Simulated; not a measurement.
# A series in volume per atom on GdBi

All results are calculated. Periodic Kohn-Sham DFT of a crystal at fixed atoms; pressure and stress are positive in compression; the energy is the free energy less that of spherical unpolarised free atoms; site moments are those in the method's own spheres, positive along +z.

Cell of the first row (space group Fm-3m, No. 225):
```
CELL_PARAMETERS angstrom
0.00000 3.14930 3.14930
3.14930 0.00000 3.14930
3.14930 3.14930 0.00000
ATOMIC_POSITIONS crystal
Gd 0.00000 0.00000 0.00000
Bi 0.50000 0.50000 0.50000
```

Settings of every row: method all-electron LAPW; functional PBE; relativity scalar; k mesh 11x11x11; filling fermi-dirac; smearing width 0.05 eV; basis error target 0.25 meV/atom; nucleus gaussian.

Atom:
| element | start moment (bohr magneton) |
| --- | --- |
| Gd | 7 |
| Bi | 0 |

Limits: no spin-orbit coupling on heavy atoms; open f shell, the state may not be the lowest; the cell comes from a prototype or a list of computed structures and needn't be the stable phase; with one magnetic atom in the cell only parallel moments are possible.

| row | volume per atom (Å³) | pressure (GPa) | energy less free atoms (eV/atom) | cell moment (bohr magneton) |
| --- | --- | --- | --- | --- |
| 1 | 31.234 | 2.811 | -9.9066 | 6.985 |
| 2 | 32.056 | 1.31 | -9.9171 | 6.984 |
| 3 | 32.878 | 0.003 | -9.9204 | 6.98 |
| 4 | 33.7 | ? | ? | ? |
| 5 | 34.522 | -2.141 | -9.9089 | 6.971 |

Question: what pressure and energy less free atoms should row 4 give?

Worked fit of pressure. Take u = (V_r/V)^(2/3) − 1 with V_r = 32.467 Å³ an atom, which is twice the finite (Eulerian) strain; such expansions in the strain, on which the Birch-Murnaghan equation of state is built, carry the rest volume and the bulk modulus. The shown rows have u = 0.02615, 0.00853, -0.00835, -0.04009. Least squares give pressure = 0.6348 + 77.675 × u + 210.65 × u² GPa; a straight line predicts inner rows, each left out in turn, worse (root mean square 0.14 against 0.0054 GPa). The rows lie off it by 0.001, -0.003, 0.002, 0.000. The withheld row has u = -0.02454, so the fit gives 0.6348 + 77.675 × (-0.02454) + 210.65 × (-0.02454)² = -1.144 GPa.

The calculation gave -1.138 GPa. The fit lies 0.006 GPa (0.12 % of the column's range) below it; its largest miss of a shown row is 0.003 GPa.

Worked fit of energy less free atoms. Take u = (V_r/V)^(2/3) − 1 with V_r = 32.467 Å³ an atom, which is twice the finite (Eulerian) strain; such expansions in the strain, on which the Birch-Murnaghan equation of state is built, carry the rest volume and the bulk modulus. The shown rows have u = 0.02615, 0.00853, -0.00835, -0.04009. Least squares give energy less free atoms = −9.91959 + 0.1952 × u + 11.519 × u² eV/atom; a straight line predicts inner rows, each left out in turn, worse (root mean square 0.0079 against 3.3e-05 eV/atom). All shown rows lie on it to the printed digit. The withheld row has u = -0.02454, so the fit gives −9.91959 + 0.1952 × (-0.02454) + 11.519 × (-0.02454)² = -9.9174 eV/atom.

The calculation gave -9.9174 eV/atom. The fit meets it to the printed digit.

The other values of row 4: cell moment 6.976 bohr magneton.

Time and hardware: 5 timed runs behind this (inputs of 2 atoms) took 55 to 82 s of wall time each (median 59 s), on one thread of Intel Xeon Platinum 8488C (Sapphire Rapids). Launch command: `dft run input.yaml --threads 1 --pin off --max-ram 3072MiB --backend cpu --events-out ev --progress --plain --runs-dir out`. The hosts were shared, so the times are rough. The program was a development build.
